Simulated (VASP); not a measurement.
BAs:

```
B As
1.0
     3.35448    0.00000    0.00000
    -1.67724    2.90507    0.00000
     0.00000    0.00000    8.33022
B As
3 3
Cartesian
  0.0000 0.0000 0.0000
  0.0000 1.9367 2.7767
  1.6772 0.9684 5.5535
  0.0000 0.0000 2.0826
  0.0000 1.9367 4.8593
  1.6772 0.9684 7.6360
```

The cell was built by a generator and needn't be a form met in nature.

- Program: VASP 6.6.1
- Task: relaxation of cell and atoms
- Functional: PBEsol
- Potentials or basis: VASP PAW PBE potentials, release 64 (B, As)
- Cutoff: 600 eV
- k mesh: 9 × 9 × 4
- Occupations: gaussian, width 0.02 eV
- Spin: no spin polarisation

At the start: pressure 1.1 GPa; volume 13.53 Å³/atom.

Task: How do energy, volume and symmetry change on relaxing?

Result: Over 4 steps the energy falls by 2.2 meV/atom and the volume is 13.64 Å³/atom (+0.8 %); space group F-43m (No. 216, to 0.05 Å).

Step by step:
```csv
step,energy change (eV),largest force (eV/Å),pressure (GPa),volume (Å³)
1,0.0000,0.1169,1.11,81.18
2,-0.0053,0.2387,-0.80,82.28
3,-0.0120,0.0827,-0.03,81.81
4,-0.0130,0.0060,-0.07,81.83
```

Final structure:
```
B As
1.0
     3.37880    0.00000    0.00000
    -1.68940    2.92612    0.00000
     0.00000    0.00000    8.27678
B As
3 3
Direct
  0.00000 0.00000 0.99998
  0.33333 0.66667 0.33331
  0.66667 0.33333 0.66664
  0.00000 0.00000 0.25002
  0.33333 0.66667 0.58336
  0.66667 0.33333 0.91669
```

Caveat: the PAW data sets were made with another functional, which shifts forces and pressure a little.

Time and hardware: the PBEsol cell relaxation behind this (6 atoms in its input) took 1.8 min (wall time) on one MPI rank of Intel Xeon Platinum 8488C (Sapphire Rapids). The command was `mpirun -np 1 vasp_std > vasp.out`. The host was shared with other jobs.
